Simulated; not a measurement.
ZrBeAs single point

The input, for the program (plane waves, PAW):

```yaml
crystal:
  lattice:
    - [3.9096551, -0.01176618, -0.01694254]
    - [-0.01176618, 3.92241431, -0.02487175]
    - [-0.02810509, -0.04125771, 6.5230774]
  atoms:
    - { symbol: As, position: [0.995453, 0.499056, 0.775372] }
    - { symbol: As, position: [0.480981, 0.002754, 0.213106] }
    - { symbol: Zr, position: [0.978506, 0.506581, 0.358102] }
    - { symbol: Zr, position: [0.50024, 0.002872, 0.64061] }
    - { symbol: Be, position: [0.996956, 0.994474, 0.008525] }
    - { symbol: Be, position: [0.491262, 0.495433, 0.00281] }
kpoints:
  mp_grid: { grid: [5, 5, 3], shift: [0.0, 0.0, 0.5] }
magnetization:
  spin_polarized: false
scf:
  occupations: { method: fermi_dirac }
  lower_state_search: "off"
  max_iter: 200
hamiltonian:
  pseudopotentials: { kind: paw }
  xc: r2scan
basis:
  ecutwfc: 500
  fft_grid_basis: typed
output:
  forces: true
  stress: true
  eigenvalues: true
  bader: true
  populations: true
  elf: true
  write_potential: true
  volumetric_format: npy
  dos:
    e_range: [-12, 8]
    de: 0.05
    projected: { site_lists: { As: [As], Be: [Be], Zr: [Zr] } }
checkpoint:
  read: saved_state
```

The run starts from an earlier solution of this cell. 

Excerpt of what it printed:

```
Pseudopotentials: kind: paw
Pseudopotential: As, paw, valence charge 15, recommended cutoff 500 eV (meta_gga), As.paw
Pseudopotential: Zr, paw, valence charge 12, recommended cutoff 500 eV (meta_gga), Zr.paw
Pseudopotential: Be, paw, valence charge 2, recommended cutoff 500 eV (meta_gga), Be.paw
Functional definition: r2SCAN
  exchange = r2scan_x(k0 = k0, k1 = k1, a1 = a1)
  correlation = r2scan_c
Crystal: 6 atoms, lattice volume = 100.026 Å³
Basis set: ecut = 500 eV, 2523 PW (Γ), exchange–correlation on 120×120×192 points (64 copies of the dense FFT grid, shifted against one another)
Bands: 35, of which v1, the nominal top of the filled ones, is band 29 counted from 1 (28 counted from 0)
Symmetry: 1 space group operations
Space group: P1 (ITA 1), of the structure as read, at distance tolerance 4.6e-5 Å
k-points: 38 of 75 (time reversal used)
Initial density: read from a saved state, or passed on in memory by an earlier SCF of this step, an earlier step, the calling program or the single point that the run made first
Functional: x = r2scan, c = r2scan; τ floored in thin density (d = 2e-4 eV/Å³)
SCF iter   1: F=-18308.1625 eV  Δρ=6.63e-4  dr2=4.54e-4  dr2_τ=1.90e-3
SCF iter   2: F=-18308.1629 eV  Δρ=3.71e-4  dr2=1.66e-4  dr2_τ=2.98e-5
SCF iter   3: F=-18308.1629 eV  Δρ=9.42e-5  dr2=2.01e-5  dr2_τ=2.69e-6
SCF iter   4: F=-18308.1629 eV  Δρ=4.61e-5  dr2=2.57e-6  dr2_τ=5.14e-7
SCF iter   5: F=-18308.1629 eV  Δρ=1.30e-5  dr2=2.21e-7  dr2_τ=3.59e-8
SCF iter   6: F=-18308.1629 eV  Δρ=3.69e-6  dr2=1.32e-8  dr2_τ=4.50e-10
Free energy (F): -18308.1629 eV
Harris-Foulkes:  -18308.1629 eV  (|F-HF|=6.45e-9)
Internal energy: -18308.0111 eV  (E = F + TS)
E sigma→0 (E₀):  -18308.0870 eV
Entropy (-TS):   -0.1518 eV (-25.306 meV/atom)
Fermi energy:    13.4404 eV
--- Per-component energies (eV) ---
  E_band       = -640.6716
  E_kinetic    = 907.6696
  E_local      = -4770.0328  (includes V_loc(G=0)·N_el)
  E_nonlocal   = -1171.2243
  E_hartree    = 2359.8546
  E_xc         = -496.2216
  E_vxc        = -634.1646  (∫ρ·V_xc dr)
  E_paw        = -9761.3823  (= ΣΔE_a)
  E_vpaw       = 271.6368  (= ΣTr[D̂ρ^β])
  E_aug_tail   = 0.0000  (compensation charges beyond the density's cutoff)
  E_vtau       = 35.7319  (kinetic-family band-sum trace: ∫τ·v_τ [+ j·A + Jᵃ·Aᵃ] dr)
  E_ewald      = -5373.4060
  E_core_change = -3.2684  (= ΣΔE_core)
  E_smearing   = -0.1518  (= −TS)
--- Forces (eV/Å), atoms counted from 1 ---
  atom   1  As     0.0128     0.0851    -0.1118
  atom   2  As     0.1771    -0.0071     0.6514
  atom   3  Zr    -0.0698    -0.0218    -0.9380
  atom   4  Zr     0.0124    -0.0664     0.8115
  atom   5  Be    -0.1770    -0.0125    -0.2988
  atom   6  Be     0.0446     0.0228    -0.1144
--- Stress (GPa, compression-positive) ---
      -12.3866       0.0779       0.1764
        0.0779     -12.6084       0.1813
        0.1764       0.1813       0.6238
  P = ⅓ Tr σ = -8.1237 GPa (-81.237 kbar)
--- Löwdin populations: 6 sites ---
  site symbol       q [e]
     0     As     15.7879
     1     As     15.8359
     2     Zr     11.9582
     3     Zr     11.8933
     4     Be      0.6534
     5     Be      0.6547
  spilling = 0.0210 (of n_electrons = 58.0000)
```

Total energies depend on the potentials used, so only differences within one code and one set of settings carry meaning.

Origin: a known structure type with other elements, at an estimated volume, so it need not be a known compound. Caveats: many states at the Fermi level without spin polarisation, so a magnetic state may lie lower; the k mesh is coarse if the cell is a metal.

The run behind this (6 atoms in its input) took 2.1 min on one thread (processor not recorded). The program was a development build.
